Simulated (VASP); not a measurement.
Set up this calculation in VASP 6.6.1, as the native input.

```
Task                   : single point
Functional             : r2SCAN
Potentials or basis    : VASP PAW PBE potentials, release 64 (As, Ga_d, Sb)
Cutoff                 : 520 eV
k mesh                 : 6 × 6 × 4
Occupations            : fermi-dirac, width 0.02 eV
Spin                   : no spin polarisation
Dipole correction      : no
Further INCAR settings : ALGO = Normal; EDIFF = 1e-06; NBANDS = 26
```

The system is Ga2SbAs.

```
CELL_PARAMETERS angstrom
4.17832 0.00000 0.00000
0.00000 4.17832 0.00000
0.00000 0.00000 5.89680
ATOMIC_POSITIONS crystal
As 0.00000 0.00000 0.00000
Ga 0.00000 0.50000 0.76708
Ga 0.50000 0.00000 0.23292
Sb 0.50000 0.50000 0.50000
```

The cell was built by a generator and needn't be a form met in nature.

The input as run:

POSCAR

```
Ga2SbAs
1.0
    4.1783220493      0.0000000000      0.0000000000
    0.0000000000      4.1783220493      0.0000000000
    0.0000000000      0.0000000000      5.8968010798
As Ga Sb
1 2 1
Direct
    0.0000000000      0.0000000000      0.0000000000
    0.0000000000      0.5000000000      0.7670796077
    0.5000000000      0.0000000000      0.2329203923
    0.5000000000      0.5000000000      0.5000000000
```

INCAR.step1

```
PREC     = Accurate       # precision mode
ENCUT    = 520            # plane-wave cutoff, eV
ISMEAR   = -1             # smearing method
SIGMA    = 0.02           # smearing width, eV
LREAL    = False          # projectors in reciprocal space
LASPH    = True           # aspherical terms in the spheres
NELM     = 80             # most SCF steps
NBANDS   = 26             # bands
GGA      = PE             # functional
ALGO     = Normal         # electronic algorithm
EDIFF    = 1E-4           # SCF threshold, eV
LWAVE    = True           # write WAVECAR
LCHARG   = False          # write CHGCAR
```

INCAR.step2

```
PREC     = Accurate       # precision mode
ENCUT    = 520            # plane-wave cutoff, eV
EDIFF    = 1E-6           # SCF threshold, eV
ISMEAR   = -1             # smearing method
SIGMA    = 0.02           # smearing width, eV
LREAL    = False          # projectors in reciprocal space
LASPH    = True           # aspherical terms in the spheres
NELM     = 80             # most SCF steps
ALGO     = Normal         # electronic algorithm
ISIF     = 2              # what is computed and relaxed
LWAVE    = False          # write WAVECAR
LCHARG   = False          # write CHGCAR
METAGGA  = R2SCAN         # meta-GGA
LMIXTAU  = True         
NBANDS   = 26             # bands
ISTART   = 1
```

KPOINTS

```
Automatic mesh
0
Gamma
  6 6 4
```

Potentials or basis: VASP PAW PBE potentials, release 64 (As, Ga_d, Sb).

The run is started by

```sh
$ cat potpaw_PBE.64/As/POTCAR potpaw_PBE.64/Ga_d/POTCAR potpaw_PBE.64/Sb/POTCAR > POTCAR
$ cp INCAR.step1 INCAR
$ mpirun -np 1 vasp_std > vasp.out
$ cp INCAR.step2 INCAR
$ mpirun -np 1 vasp_std > vasp.out
```

Results of the run:

```yaml
Pressure: 0.1 GPa
Largest_force: 0.028 eV/Å
Band_gap_on_the_k_mesh: 0.24 eV, direct
```

Caveat: the PAW data sets were made with another functional, which shifts forces and pressure a little; spin-orbit coupling is left out, which moves the levels of the heavy elements.

Wall time 4.4 min on 1 thread of Intel(R) Xeon(R) Platinum 8488C (Sapphire Rapids), on a shared host, peak memory 0.27 GiB.
